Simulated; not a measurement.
All cells: G0W0@PBE, full frequency by contour deformation, hard PAW set made for 700 eV, band sums completed; response cutoff 200 eV, empty bands to 110 eV before completion, primitive cells on a 4×4×4 mesh, no spin-orbit coupling. Band edges are those of the mesh. The build that completes the sums treats q → 0 its own way. The mesh is coarse, the sums aren't at the basis limit and many cells are compressed or hypothetical, so the values aren't those of the ambient crystals.

(1) Order these cells by the G0W0 gap between the Kohn-Sham band edges, smallest first.
A.
```yaml
crystal:
  lattice:
    - [3.80000, 0.00000, 0.00000]
    - [0.00000, 3.80000, 0.00000]
    - [0.00000, 0.00000, 3.80000]
  atoms:
    - { symbol: Tl, position: [0.00000, 0.00000, 0.00000] }
    - { symbol: Cl, position: [0.50000, 0.50000, 0.50000] }
```
B.
```
O Rb
1.0
     0.00000    3.03300    3.03300
     3.03300    0.00000    3.03300
     3.03300    3.03300    0.00000
O Rb
1 2
Direct
  0.00000 0.00000 0.00000
  0.25000 0.25000 0.25000
  0.75000 0.75000 0.75000
```
C.
```cif
data_structure
_symmetry_space_group_name_H-M 'P 1'
_symmetry_Int_Tables_number 1
_cell_length_a 4.1436
_cell_length_b 4.1436
_cell_length_c 4.1436
_cell_angle_alpha 60.000
_cell_angle_beta 60.000
_cell_angle_gamma 60.000
_cell_volume 50.31
loop_
_atom_site_label
_atom_site_type_symbol
_atom_site_fract_x
_atom_site_fract_y
_atom_site_fract_z
_atom_site_occupancy
Bi1 Bi 0.00000 0.00000 0.00000 1
F1 F 0.25000 0.25000 0.25000 1
F2 F 0.50000 0.50000 0.50000 1
F3 F 0.75000 0.75000 0.75000 1
```
D.
```xyz
3
Lattice="0.0000 2.4366 2.4366 2.4366 0.0000 2.4366 2.4366 2.4366 0.0000" Properties=species:S:1:pos:R:3 pbc="T T T"
Sn    0.0000    0.0000    0.0000
O     1.2183    1.2183    1.2183
O     3.6549    3.6549    3.6549
```

Answers

(1) D (3.16 eV), A (3.36 eV), B (4.21 eV), C (5.69 eV).

This ran on a trial build of the method. Model cells at fixed atoms, which needn't be the relaxed known crystals.
